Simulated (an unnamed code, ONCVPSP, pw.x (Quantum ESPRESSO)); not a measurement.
## Li: does the ONCV potential hold in the solid?

ONCVPSP 4.0.1 input, shortened (lines: element, Z, core and valence counts, functional; n l f; lmax; l rc ep ncon nbas qcut; lloc lpopt rc5 dvloc0; l nproj debl; icmod fcfact rcfact), PBEsol, scalar-relativistic:

```
  Li 3.00    1    1  -116133      upf
    1    0    2.00
    2    0    1.00
    2
    0    2.60    0.00    4    8    3.00
    1    2.75    0.02    5    8    2.50
    2    2.20    0.27    4    8    4.10
    4    5    1.65    4.00
    0    1    3.80
    1    1    0.70
    2    2    2.30
    2    0.70    0.90
```

In the p channel the program set the typed energies aside and used 0.050 Ha.

Crystal test: diamond Li in pw.x 7.5, no spin, 8³ k-points, Fermi–Dirac smearing 0.01 Ry, cutoffs 50/200 Ry. The reference is all-electron LAPW (unnamed code) with the same functional, mesh and smearing; V0 and B0 come from Birch–Murnaghan fits to the pressures at five volumes. Errors are pseudo minus all-electron; Δ is the rms difference of the E(V) curves that follow from these fits, minima aligned, over ±6 % about the mean V0. Mesh and smearing are coarse, so the numbers serve the comparison and aren't converged zero-temperature values; the lattice is a test structure that the element need not adopt.

All-electron: a0 = 5.914 Å (V0 = 25.86 Å³/atom), B0 = 5.4 GPa.

Task: How far does the potential miss the all-electron equation of state?

Result: mean pressure error (GPa): -0.28. The pressure does not cross zero within the volumes sampled, so no fit is given. The largest radius (2.75 bohr) exceeds half the bond length (2.42 bohr), so the spheres overlap, which is one possible source of error among others. This is a poor potential for the solid.

```tsv
V (Å³/atom)	P all-electron (GPa)	P pseudo (GPa)
24.641	0.28	-0.04
25.290	0.13	-0.17
25.938	-0.02	-0.29
26.586	-0.14	-0.40
27.235	-0.26	-0.50
```

Task: At the middle volume, how do free energy and pressure move when the wave cutoff is lowered (ecutrho kept at four times it)?

Result:

```csv
cutoff (Ry),shift of F (meV/atom),shift of P (GPa)
22,+3.2,+0.03
30,+2.7,+0.01
40,+0.8,-0.02
```

The run at the middle volume (29 k-points, 5 iterations) took about 5 s on one core of a shared host (Intel(R) Xeon(R) Platinum 8375C CPU @ 2.90GHz, 128 threads, 992 GiB, load 49).
